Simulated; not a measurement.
**Fe (dhcp type): a single-point run**

Wanted: a converged single-point run for Fe (dhcp type), and a check of what comes out. The structure is shown as the input types it.

Computed with an electronic-structure code (DFT, PBE, all-electron PAW with datasets made for the crystal, scalar-relativistic, unless a step's input says otherwise).

2 further runs of the same task are left out: 2 that didn't finish.

## (1) The system as given

It takes space group P6_3/mmc (No. 194, hexagonal). The conventional cell has a = 2.271 Å, b = 2.271 Å, c = 7.331 Å, α = 90.00°, β = 90.00°, γ = 120.00°. Fe (site symmetry -3m) is surrounded by 12 Fe at 2.25 to 2.27 Å. Around Fe (site symmetry -6m2) lie 12 Fe at 2.25 to 2.27 Å.

Structure file:

```
CELL_PARAMETERS angstrom
2.27063 0.00000 0.00000
-1.13532 1.96643 0.00000
0.00000 0.00000 7.33136
ATOMIC_POSITIONS crystal
Fe 0.00000 0.00000 0.00000
Fe 0.00000 0.00000 0.50000
Fe 0.33333 0.66667 0.25000
Fe 0.66667 0.33333 0.75000
```

## (2) The run

File input.yaml:

```yaml
crystal:
  lattice:
    - [2.2706323025, 0.0, 0.0]
    - [-1.1353161513, 1.9664252566, 0.0]
    - [0.0, 0.0, 7.3313553932]
  atoms:
    - { symbol: Fe, position: [0.0, 0.0, 0.0], spin: 2.5 }
    - { symbol: Fe, position: [0.0, 0.0, 0.5], spin: 2.5 }
    - { symbol: Fe, position: [0.3333333333, 0.6666666667, 0.25], spin: 2.5 }
    - { symbol: Fe, position: [0.6666666667, 0.3333333333, 0.75], spin: 2.5 }
magnetization:
  spin_polarized: true
kpoints:
  mp_grid: { grid: [15, 15, 4] }
scf:
  occupations: { method: gaussian, width: 1.0 }
  max_iter: 100
hamiltonian:
  xc: pbe
  pseudopotentials: { kind: all_electron, datasets: crystal }
output:
  forces: true
  stress: true
  eigenvalues: true
```

Command:

```sh
$ dft run input.yaml --threads 2 --pin off --max-ram 6144MiB --backend cpu --events-out ev --progress --plain --runs-dir out
```

**Question.** How will this run end, and is anything wrong with its input?

This run ends as converged, with warnings (crystal datasets made, seeded moment not kept). It gives a pressure of 115 GPa, which is large; a structure far from rest gives such values too, whatever the setting.

The suspect setting: scf.occupations.method is gaussian; scf.occupations.width is 1.0. A smearing this wide moves electrons out of filled levels into empty ones.

The test: set scf.occupations.method to fermi_dirac and scf.occupations.width to 0.08.

Run times: two timed runs behind this (inputs of 4 atoms) took 63 s of wall time each, on 2 threads of AMD EPYC 7R43 (Zen 3). The hosts were shared with other jobs. The program was a development build.
